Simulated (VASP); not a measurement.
Crystal: CoCl2.

```
Co Cl
1.0
     0.00000    3.06186    3.06186
     3.06186    0.00000    3.06186
     6.12372    6.12372    0.00000
Co Cl
2 4
Direct
  0.00000 0.00000 0.00000
  0.00000 0.00000 0.50000
  0.25000 0.25000 0.12500
  0.25000 0.25000 0.62500
  0.75000 0.75000 0.37500
  0.75000 0.75000 0.87500
```

The cell comes from a database or a generator and needn't be the stable form of this composition.

Base run:

* Program: VASP 6.6.1
* Functional: LDA
* Potentials or basis: VASP PAW LDA potentials, release 64 (Co, Cl)
* Cutoff: 520 eV
* k mesh: 5 × 5 × 5
* Occupations: gaussian, width 0.05 eV
* Spin: collinear spin, antiferromagnetic start
* Starting moments: [2.0, -2.0, 0.0, 0.0, 0.0, 0.0] μB
* Hubbard terms: Co d U = 3 eV

Its results: band gap on the k mesh 1.60 eV; pressure -5.9 GPa; net moment 0.00 μB per cell; site moments Co +2.57, -2.57; Cl +0.07, -0.07 μB.

Task: The run is repeated on the same cell with these changes: hubbard terms from Co d U = 3 eV to Co d U = 7 eV; further incar settings from ALGO = Fast; EDIFF = 1e-06 to ALGO = Normal; EDIFF = 1e-06; NBANDS = 36. What comes out?

Result: Band gap on the k mesh 2.63 eV; pressure -3.8 GPa; net moment 0.00 μB per cell; site moments Co +2.77, -2.77; Cl +0.04, -0.04 μB.

Caveats: an odd mesh through Γ misses points on the zone boundary, where band edges often lie.

Of two timed runs behind this (LDA+U single point; inputs of 6 atoms), the shorter needed 5.5 min of wall time and the longer 8 min, on one MPI rank of AMD EPYC 7571. Launch command: `mpirun -np 1 vasp_std > vasp.out`. The hosts were shared with other jobs, which can slow a run.
